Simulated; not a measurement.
Level of theory: DFT PBE, scalar-relativistic, plane waves, PAW. Cutoff 420 eV, Γ-centred meshes of about 0.25 Å⁻¹ or finer for metals and 0.3 Å⁻¹ for insulators (2π included), Gaussian smearing. No spin polarisation.

Temperature and zero-point effects are left out.

Compare these two cells of InGaPdSe₂, each relaxed at this level.

A.

```cif
data_structure
_symmetry_space_group_name_H-M 'P3m1'
_symmetry_Int_Tables_number 156
_cell_length_a 4.0997
_cell_length_b 4.0997
_cell_length_c 7.7859
_cell_angle_alpha 90.000
_cell_angle_beta 90.000
_cell_angle_gamma 120.000
_cell_volume 113.33
loop_
_atom_site_label
_atom_site_type_symbol
_atom_site_symmetry_multiplicity
_atom_site_Wyckoff_symbol
_atom_site_fract_x
_atom_site_fract_y
_atom_site_fract_z
_atom_site_occupancy
In1 In 1 b 0.33333 0.66667 0.99634 1
Ga1 Ga 1 a 0.00000 0.00000 0.43223 1
Pd1 Pd 1 c 0.66667 0.33333 0.56188 1
Se1 Se 1 c 0.66667 0.33333 0.22143 1
Se2 Se 1 a 0.00000 0.00000 0.78811 1
```

B.

```cif
data_structure
_symmetry_space_group_name_H-M 'Immm'
_symmetry_Int_Tables_number 71
_cell_length_a 4.9577
_cell_length_b 5.6650
_cell_length_c 8.0799
_cell_angle_alpha 90.000
_cell_angle_beta 90.000
_cell_angle_gamma 90.000
_cell_volume 226.93
loop_
_atom_site_label
_atom_site_type_symbol
_atom_site_symmetry_multiplicity
_atom_site_Wyckoff_symbol
_atom_site_fract_x
_atom_site_fract_y
_atom_site_fract_z
_atom_site_occupancy
In1 In 2 a 0.00000 0.00000 0.00000 1
Ga1 Ga 2 c 0.50000 0.50000 0.00000 1
Pd1 Pd 2 d 0.00000 0.50000 0.00000 1
Se1 Se 4 j 0.00000 0.50000 0.30383 1
```

**Question.** Which would you expect to be lower, and how large is the difference?

**Answer.** They are level within the accuracy (2 meV/atom apart, with A the lower in these runs). A has space group P3m1 (No. 156), 22.7 Å³/atom and no gap on its mesh; B has space group Immm (No. 71), 22.7 Å³/atom and no gap. Counting Se atoms around Ga, In and Pd (those within 1.25 times the shortest such distance or 1.15 times the sum of covalent radii; a plus sign parts nearer from farther groups; the shortest distance is added where it is long for a bond), A has In 6, Ga 4, Pd 1+3 and B has In 4, Ga 8 from 3.2 Å, Pd 2. In A, In has 6 Se at 2.87–2.95 Å; Ga is surrounded by 3 Pd at 2.57 Å and 4 Se at 2.77–2.88 Å; around Pd lie 3 Ga at 2.57 Å, 1 Se at 2.65 Å and 3 Se at 2.95 Å; Se on its first site is surrounded by 1 Pd at 2.65 Å, 3 Ga at 2.88 Å and 3 In at 2.95 Å; 1 more site not described. In B, In is surrounded by 2 Pd at 2.83 Å and 4 Se at 2.94 Å; around Ga lie 2 Pd at 2.48 Å; Pd has 2 Se at 2.45 Å, 2 Ga at 2.48 Å and 2 In at 2.83 Å; Se has 1 Pd at 2.45 Å and 2 In at 2.94 Å. Both come from trial cells of a structure search.

The k mesh leaves some 4 meV/atom of noise in the energy of each metallic cell. Trial moments fell under 0.15 μB along the way in P3m1 and Immm; another start might hold them. Cells relaxed within their symmetry can be saddle points.

Wall time of the runs with 5 atoms in the input, where recorded: PBE single point (4 runs), 24 to 50 s each; PBE cell relaxation (2 runs), 5 to 6.1 min each. They ran on one thread of Intel Xeon at 2.7 GHz. Launch command: `dft run input.yaml --threads 1 --pin off --max-ram 2560MiB --backend cpu --events-out ev --progress --plain --runs-dir out`. This isn't a like-for-like benchmark. The hosts were shared, and the program was a development build.
